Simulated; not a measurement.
All numbers below come from DFT PBE, scalar-relativistic, plane waves, PAW, and for the lanthanide a 4f-in-core norm-conserving potential. All cells share a 690 eV cutoff and Γ-centred k meshes spaced about 0.3 Å⁻¹ or finer (0.25 for metals, 2π included). No spin polarisation.

Temperature and zero-point effects are left out.

Compare these two cells of Tm₂GeF₂, each relaxed at this level.

1.

```cif
data_structure
_symmetry_space_group_name_H-M 'I4/mmm'
_symmetry_Int_Tables_number 139
_cell_length_a 3.6432
_cell_length_b 3.6432
_cell_length_c 12.5177
_cell_angle_alpha 90.000
_cell_angle_beta 90.000
_cell_angle_gamma 90.000
_cell_volume 166.15
loop_
_atom_site_label
_atom_site_type_symbol
_atom_site_symmetry_multiplicity
_atom_site_Wyckoff_symbol
_atom_site_fract_x
_atom_site_fract_y
_atom_site_fract_z
_atom_site_occupancy
Tm1 Tm 4 e 0.50000 0.50000 0.12892 1
Ge1 Ge 2 a 0.00000 0.00000 0.00000 1
F1 F 4 d 0.00000 0.50000 0.25000 1
```

2.

```cif
data_structure
_symmetry_space_group_name_H-M 'P-3m1'
_symmetry_Int_Tables_number 164
_cell_length_a 4.0834
_cell_length_b 4.0834
_cell_length_c 6.3906
_cell_angle_alpha 90.000
_cell_angle_beta 90.000
_cell_angle_gamma 120.000
_cell_volume 92.28
loop_
_atom_site_label
_atom_site_type_symbol
_atom_site_symmetry_multiplicity
_atom_site_Wyckoff_symbol
_atom_site_fract_x
_atom_site_fract_y
_atom_site_fract_z
_atom_site_occupancy
Tm1 Tm 2 d 0.66667 0.33333 0.24350 1
Ge1 Ge 1 a 0.00000 0.00000 0.00000 1
F1 F 2 d 0.33333 0.66667 0.40550 1
```

Question: Which is lower in energy, and by how much?

Answer: Cell 2 is lower, by 9 meV/atom. Cell 1 has space group I4/mmm (No. 139), 16.6 Å³/atom and no gap on its mesh; cell 2 has space group P-3m1 (No. 164), 18.5 Å³/atom and a gap of 0.42 eV. The shortest distance is 2.37 Å (Tm–F) in cell 1 and 2.24 Å (Tm–F) in cell 2. The lower one is the more open, so pressure narrows the difference. In cell 1, around Tm lie 4 F at 2.37 Å and 4 Ge at 3.04 Å; Ge is surrounded by 8 Tm at 3.04 Å; around F lie 4 Tm at 2.37 Å and 4 F at 2.58 Å. In cell 2, Tm has 1 F at 2.24 Å, 3 F at 2.57 Å and 3 Ge at 2.82 Å; Ge is surrounded by 6 Tm at 2.82 Å; F has 1 Tm at 2.24 Å, 3 Tm at 2.57 Å and 3 F at 2.65 Å. Both come from trial cells of a structure search, whose lowest cell (P-1, 19.1 Å³/atom) lies 17 meV/atom below the lower of the two.

For metals, differences of a few meV/atom aren't resolved. Kohn–Sham gaps at this level usually fall short of measured ones. With atoms moved at random, cell 1 ended within 5 meV/atom of its own energy, in a cell of lower symmetry. With atoms moved at random, cell 2 (by 17 meV/atom) fell into a lower structure. Some candidate types were left out of the draw beforehand, so a known form may be missing.

The lanthanide is trivalent by construction, without f bands, f moments or other valences.

Wall times, where recorded: PBE cell relaxation (3 runs, 5 to 10 atoms), 76 s to 4.2 min each on one thread; PBE phonon run, 7.5 min on 3 threads. They ran on AMD EPYC 9R45 (Zen 5). Launch command of the longest: `dft run input.yaml --threads 3 --pin off --max-ram 8448MiB --backend cpu --events-out ev --progress --plain --runs-dir out`. The times give a sense of scale, and aren't a controlled comparison. The hosts were shared, and the program was a development build.
